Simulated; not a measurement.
## A series in volume per atom on LuH3

Results calculated with an electronic-structure code, not measured. Plane-wave density functional theory, PAW datasets, Gaussian smearing 0.05 eV: one cell in which all forces lie under 0.002 eV/angstrom; stress (xx yy zz yz xz xy) and pressure positive in compression; site moments are of spin alone; formation energy from the elements run alike, uncorrected.

Cell of the first row (space group Fm-3m, No. 225):
```
CELL_PARAMETERS angstrom
0.00000 2.43560 2.43560
2.43560 0.00000 2.43560
2.43560 2.43560 0.00000
ATOMIC_POSITIONS crystal
Lu 0.00000 0.00000 0.00000
H 0.50000 0.50000 0.50000
H 0.25000 0.25000 0.25000
H 0.75000 0.75000 0.75000
```

Settings of every row: paw set soft_2; functional PBEsol; spin treatment none; moment partition spheres; spin axis none; wave cutoff 420 eV; k mesh 10x10x10; SCF start atoms; lower state search light; symmetry use detected.

Atom first moment, atom hubbard u: 0 on all atoms.

Limits: the cell comes from a prototype or a list of computed structures and needn't be the stable phase.

| row | volume per atom (Å³) | pressure (GPa) | formation energy (eV per atom) | energy above relaxed cell (meV per atom) |
| --- | --- | --- | --- | --- |
| 1 | 7.224 | 4.86 | -0.5828 | 4.34 |
| 2 | 7.375 | ? | ? | ? |
| 3 | 7.525 | -0.04 | -0.5872 | 0 |
| 4 | 7.591 | -0.98 | -0.5869 | 0.23 |
| 5 | 7.676 | -2.15 | -0.5861 | 1.05 |
| 6 | 7.826 | -4.06 | -0.5832 | 3.98 |
| 7 | 8.434 | -10.30 | -0.5552 | 31.91 |
| 8 | 9.371 | -16.15 | -0.476 | 111.13 |
| 9 | 10.412 | -19.69 | -0.3584 | 228.76 |

Question: what pressure and formation energy should row 2 give?

Worked fit of pressure. Take u = (V_r/V)^(2/3) − 1 with V_r = 7.751 Å³ an atom, which is twice the finite (Eulerian) strain; such expansions in the strain, on which the Birch-Murnaghan equation of state is built, carry the rest volume and the bulk modulus. The shown rows have u = 0.04806, 0.01992, 0.014, 0.0065, -0.0064, -0.05474, -0.11885, -0.17861. Least squares give pressure = −3.144 + 148.868 × u + 359.81 × u² + 250.8 × u³ GPa; a parabola predicts inner rows, each left out in turn, worse (root mean square 0.11 against 0.057 GPa). The rows lie off it by -0.01, -0.01, 0.01, 0.01, 0.02, -0.04, 0.03, -0.01. The pressure vanishes at u = 0.0201, or V = 7.523 Å³ an atom, and there the bulk modulus at fixed shape and fractions is B = −V dP/dV = (2/3)(1 + u) dP/du = 111 GPa. The withheld row has u = 0.03371, so the fit gives −3.144 + 148.868 × (0.03371) + 359.81 × (0.03371)² + 250.8 × (0.03371)³ = 2.29 GPa.

The calculation gave 2.28 GPa. The fit lies 0.01 GPa (0.041 % of the column's range) above it, one unit of the last digit.

Worked fit of formation energy. Take u = (V_r/V)^(2/3) − 1 with V_r = 7.751 Å³ an atom, which is twice the finite (Eulerian) strain; such expansions in the strain, on which the Birch-Murnaghan equation of state is built, carry the rest volume and the bulk modulus. The shown rows have u = 0.04806, 0.01992, 0.014, 0.0065, -0.0064, -0.05474, -0.11885, -0.17861. Least squares give formation energy = −0.58488 − 0.22893 × u + 5.7027 × u² − 0.644 × u³ eV per atom; a parabola predicts inner rows, each left out in turn, worse (root mean square 0.00024 against 8.1e-05 eV per atom). The rows lie off it by 0.0000, 0.0000, 0.0001, 0.0000, 0.0000, 0.0000, 0.0000, 0.0000. The withheld row has u = 0.03371, so the fit gives −0.58488 − 0.22893 × (0.03371) + 5.7027 × (0.03371)² − 0.644 × (0.03371)³ = -0.5861 eV per atom.

The calculation gave -0.5861 eV per atom. The fit meets it to the printed digit.

The other values of row 2: energy above relaxed cell 1.02 meV per atom.

Cost: 9 timed runs behind this (PBEsol single point; inputs of 4 atoms) needed 0.83 to 0.97 s of wall time each (median 0.91 s), on 4 threads (processor not recorded). Launch command: `dft run input.yaml --threads 4 --pin off --max-ram 4096MiB --backend cpu --events-out ev --progress --plain --runs-dir out`. The program was a development build.
